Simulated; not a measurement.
SnTe₂, before and after

The guess for SnTe₂ was made by a generator: Sn between sheets of the Te type, stage 1 (Cmmm, No. 65) (sites filled 1 of 2). A sheet's type names the database crystal that the layer was cut from. Its size is a rough estimate.

start:

Space group Cmmm (No. 65). a = 6.272 Å, b = 6.272 Å, c = 4.808 Å, α = 90.00°, β = 90.00°, γ = 90.00°
| atom | site | symmetry | x | y | z |
| --- | --- | --- | --- | --- | --- |
| Sn | 2d | mmm | 0.0000 | 0.0000 | 0.5000 |
| Te | 4g | 2mm | 0.2500 | 0.5000 | 0.0000 |

All numbers below come from DFT PBE, scalar-relativistic, plane waves, PAW. Cutoff 420 eV, Gaussian smearing, Γ-centred meshes. Cell and atoms relax first on a coarse mesh and then on a finer one. In between, the cell is made exact in the group found at 0.06 Å. In metals the finer mesh still leaves noise of several meV/atom or more. The steps can't lower the symmetry of their start. No spin polarisation.

end:

Space group Cmmm (No. 65). a = 6.061 Å, b = 8.322 Å, c = 4.204 Å, α = 90.00°, β = 90.00°, γ = 90.00°
```json
{"atom": "Sn", "site": "2d", "symmetry": "mmm", "x": "0.0000", "y": "0.0000", "z": "0.5000"}
{"atom": "Te", "site": "4i", "symmetry": "m2m", "x": "0.5000", "y": "0.7796", "z": "0.0000"}
```

The symmetry stays Cmmm (No. 65). The volume per atom grows by 12.1 %, from 31.5 to 35.3 Å³. The shortest distance goes from 2.87 Å (Sn–Te) to 3.07 Å (Te–Te). The energy falls by about 0.34 eV/atom (the start's value is from the coarse mesh).

For SnTe₂, the volume per atom is 35.34 Å³, the density is 5.86 g/cm³ and the energy over the elements is +0.09 eV/atom. The gap on the 10×10×10 mesh of the 3-atom cell is 0 eV (a metal).

The zero of energy is the elements' standard structures at the same level; no fitted shifts are applied. The references include grey tin. A positive value: parting into the elements would lower its energy.

The last run used Gaussian smearing of 0.10 eV. These runs have no spin–orbit coupling, which can matter for Te. The reference form of Te is held partly by dispersion forces, which this level lacks. Symmetry constrained the relaxation, so the result can be a saddle point. In all, the 3 runs took 8 min on 1 thread of Arm Neoverse V2, on a shared host.
